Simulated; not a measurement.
CdSiN₂ (ordering on zincblende) under strain

CdSiN₂ as one 4-atom ordering (P-4m2) on the zincblende lattice, relaxed with r2SCAN in a PAW code. The symmetry is P-4m2 (No. 115, tetragonal); a = 3.034 Å, c = 5.110 Å in the conventional setting, 11.76 Å³ an atom. Cd has 4 N at 2.23 Å; N has 2 Si at 1.77 Å and 2 Cd at 2.23 Å; Si has 4 N at 1.77 Å.

The axes x, y and z are those of this cell:
```yaml
crystal:
  lattice:
    - [3.03399, 0.00000, 0.00000]
    - [0.00000, 3.03399, 0.00000]
    - [0.00000, 0.00000, 5.11023]
  atoms:
    - { symbol: Cd, position: [0.00000, 0.00000, 0.00000] }
    - { symbol: N, position: [0.00000, 0.50000, 0.31974] }
    - { symbol: Si, position: [0.50000, 0.50000, 0.50000] }
    - { symbol: N, position: [0.50000, 0.00000, 0.68026] }
```

Unstrained: With PBE the valence top lies at R and the conduction bottom at Γ, 1.157 eV higher; the smallest vertical gap, at Γ, is 1.191 eV. The r2SCAN gap is indirect, 1.512 eV (R to Γ), below the direct gap of 1.540 eV at Γ. HSE06 gives an indirect gap of 2.394 eV, from R to Γ; the least direct gap is 2.407 eV at Γ. Least and direct gap differ so little that the kind isn't settled. Meshes: PBE 8×8×6, r2SCAN 8×8×6, HSE06 6×6×4. Strains are changes of length per length. After each strain the atoms were relaxed again with r2SCAN within the symmetry that the strain leaves, so tilts or polar shifts that break it weren't tested; points keep the names that they have in the unstrained zone. Note: simulated data, non-magnetic, for a generated structure that need not be the stable one.

Changes of the least gap in eV (an overlap counts as a negative gap):
```json
{"strain": "isotropic +3.64 % on every length", "volume change (%)": "+11.3", "space group": "P-4m2", "PBE": "-0.620", "r2SCAN": "-0.652", "HSE06": "-0.714", "energy rise, r2SCAN (meV/atom)": "75.7"}
{"strain": "uniaxial -5.42 % along x", "volume change (%)": "-5.4", "space group": "Pmm2", "PBE": "-0.116", "r2SCAN": "-0.116", "HSE06": "-0.093", "energy rise, r2SCAN (meV/atom)": "46.6"}
```

Isotropic +3.64 % on every length. HSE06: the gap goes from 2.394 to 1.680 eV (-0.714 eV). Stress change with r2SCAN, compression positive: xx -16.23, yy -16.23, zz -17.11 GPa. For HSE06, dE_g/d ln V = -6.7 eV over this step.

Uniaxial -5.42 % along x, other directions held. HSE06: the gap goes from 2.394 to 2.301 eV (-0.093 eV). Stress change with r2SCAN, compression positive: xx +24.59, yy +2.65, zz +8.66 GPa.

Spin-orbit coupling is left out.

The meshes of the hybrids are coarse, so their gaps aren't converged to the digits shown.

Timing: 12 timed runs behind this (inputs of 4 atoms) took 2.5 to 59 s of wall time each (median 15 s), on 2 to 4 threads of Arm Neoverse V1 (where recorded). Among them: PBE single point (2 runs), 2.5 to 3.2 s each on 4 threads; PBE band structure, 5.4 s on 2 threads; r2SCAN single point (3 runs), 5.3 to 9.7 s each on 2 to 4 threads; r2SCAN relaxation, 21 s on 2 threads; PBE relaxation, 33 s on 2 threads; HSE06 single point (3 runs), 49 to 59 s each on 2 to 4 threads. Launch command of the longest: `dft run input.yaml --threads 2 --pin off --max-ram 2211MiB --backend cpu --events-out ev --progress --plain --runs-dir out`. The times give a sense of scale, and aren't a controlled comparison. Some hosts were shared, and the program was a development build.
